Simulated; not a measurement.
The calculation used DFT PBE, scalar-relativistic, plane waves, PAW. All cells share a 420 eV cutoff and Γ-centred k meshes spaced about 0.3 Å⁻¹ or finer (0.25 for metals, 2π included). These runs have no spin polarisation.

Temperature and zero-point effects are left out.

Two forms of ScWSe2O2 were relaxed alike.

A.

Space group Pmm2 (No. 25). a = 2.937 Å, b = 3.020 Å, c = 10.400 Å, α = 90.00°, β = 90.00°, γ = 90.00°
| atom | site | symmetry | x | y | z |
| --- | --- | --- | --- | --- | --- |
| Sc | 1d | mm2 | 0.5000 | 0.5000 | 0.1077 |
| W | 1c | mm2 | 0.5000 | 0.0000 | 0.6113 |
| Se | 1d | mm2 | 0.5000 | 0.5000 | 0.8033 |
| Se | 1c | mm2 | 0.5000 | 0.0000 | 0.3409 |
| O | 1a | mm2 | 0.0000 | 0.0000 | 0.0758 |
| O | 1b | mm2 | 0.0000 | 0.5000 | 0.5609 |

B.

Space group I4/mmm (No. 139). a = 5.322 Å, b = 5.322 Å, c = 7.771 Å, α = 90.00°, β = 90.00°, γ = 90.00°
```csv
atom,site,symmetry,x,y,z
Sc,2a,4/mmm,0.0000,0.0000,0.0000
W,2b,4/mmm,0.5000,0.5000,0.0000
Se,4c,mmm.,0.0000,0.5000,0.0000
O,4e,4mm,0.0000,0.0000,0.2642
```

**Question.** Which form is favoured at zero pressure, and by what margin per atom?

**Answer.** B is lower, by 115 meV/atom. A has space group Pmm2 (No. 25), 15.4 Å³/atom and no gap on its mesh; B has space group I4/mmm (No. 139), 18.3 Å³/atom and no gap. Counting O or Se atoms around Sc and W (for each partner element, those within 1.25 times its shortest distance or 1.15 times the sum of covalent radii, where it is the nearest in units of that sum or under 1.3; a plus sign parts groups by distance over the sum of covalent radii), A has Sc 7, W 7 and B has Sc 6, W 2+4. The lower one is the more open, so pressure narrows the difference. In A, Sc has 4 O at 2.13 Å, 2 Se at 2.86 Å, 4 Sc at 2.94–3.02 Å and 1 Se at 3.17 Å; W has 4 O at 2.17 Å, 2 Se at 2.50 Å, 1 Se at 2.81 Å and 4 W at 2.94–3.02 Å; around Se on its first site lie 2 W at 2.50 Å, 2 O at 2.92 Å, 4 Se at 2.94–3.02 Å and 1 Sc at 3.17 Å; O on its first site has 4 Sc at 2.13 Å, 4 O at 2.94–3.02 Å and 2 Se at 3.12 Å; 2 more sites not described. In B, around Sc lie 2 O at 2.05 Å and 4 Se at 2.66 Å; around W lie 2 O at 1.83 Å and 4 Se at 2.66 Å; around Se lie 2 Sc at 2.66 Å and 2 W at 2.66 Å; O is surrounded by 1 W at 1.83 Å and 1 Sc at 2.05 Å. Both come from trial cells of a structure search, whose lowest cell (Fmm2, 20.0 Å³/atom) lies 112 meV/atom below the lower of the two.

These runs have no spin–orbit coupling, which can matter for W. In Pmm2, I4/mmm an odd number of electrons in the primitive cell allows no gap without spin; a larger cell or a magnetic state could open one. Cells relaxed within their symmetry can be saddle points. Some structure types and database cells were kept out of the candidates from the start, so a known form may be missing.

Cost: 3 of the runs behind this (PBE cell relaxation; inputs of 6 atoms) took 25 s to 4.4 min of wall time each, on one thread of AMD EPYC 9R14 (Zen 4). Launch command: `dft run input.yaml --threads 1 --pin off --max-ram 2560MiB --backend cpu --events-out ev --progress --plain --runs-dir out`. The hosts were shared, so the times are rough. The program was a development build.
